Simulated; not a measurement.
Here is an unrelaxed guess for AlCu3.

```
Al Cu
1.0
     2.67673    0.00000    0.00000
    -1.33836    2.31811    0.00000
     0.00000    0.00000    8.69432
Al Cu
1 3
Cartesian
  1.3384 0.7727 4.3472
  0.0000 1.5454 6.5207
  0.0000 1.5454 2.1736
  1.3384 0.7727 0.0000
```

Theory: DFT PBE, scalar-relativistic, plane waves, PAW. Cutoff 420 eV; k points 6×6×2 on the computed 4-atom cell (Γ-centred); Gaussian smearing, width 0.10 eV; no spin polarisation.

The zero of energy is the elements' standard structures at the same level; no fitted shifts are applied.

Q: How far from equilibrium is it?

A: The pressure is -5.9 GPa (the mean over three directions, positive in compression), the largest force is 0.03 eV/Å, and the energy is +0.01 eV/atom against the elements. The shortest distance is 2.67 Å.

Q: Is it a good guess?

A: A good one: relaxing gains under 0.1 eV/atom (the start's value is from the coarse mesh, so the gain is rough) in 11 ionic steps and ends at −0.06 eV/atom on the finer mesh. The symmetry stays P-6m2 (No. 187). The volume per atom shrinks by 5.1 %, from 13.5 to 12.8 Å³. The shortest distance goes from 2.67 Å (Al–Cu and Cu–Cu) to 2.57 Å (Cu–Cu). Conventional cell: a = 2.680 Å, c = 8.234 Å. Around Al lie 6 Cu at 2.58 Å and 6 Al at 2.68 Å; Cu on a site of symmetry 3m has 9 Cu at 2.57–2.68 Å and 3 Al at 2.58 Å; Cu on a site of symmetry -6m2 is surrounded by 12 Cu at 2.57–2.68 Å.

The last run used an 18×18×6 mesh (in the run's order of axes) for its 4-atom cell and Gaussian smearing of 0.10 eV. The relaxation can't lower the symmetry of the start, and the grade says only how near the guess is to its own end. Symmetry constrained the relaxation, so the result can be a saddle point. Another cell of AlCu3 relaxed alike, in R-3m, lies 45 meV/atom lower, so this cell isn't the stable form at this level.

Wall time of the runs with 4 atoms in the input, where recorded: PBE single point, 1.8 s; PBE cell relaxation (3 runs), 7 s to 2 min each. They ran on one thread of Intel Xeon 6975P-C (Granite Rapids). Launch command: `dft run input.yaml --threads 1 --pin off --max-ram 2560MiB --backend cpu --events-out ev --progress --plain --runs-dir out`. Each time covers all that its run computed. The hosts were shared, and the program was a development build.
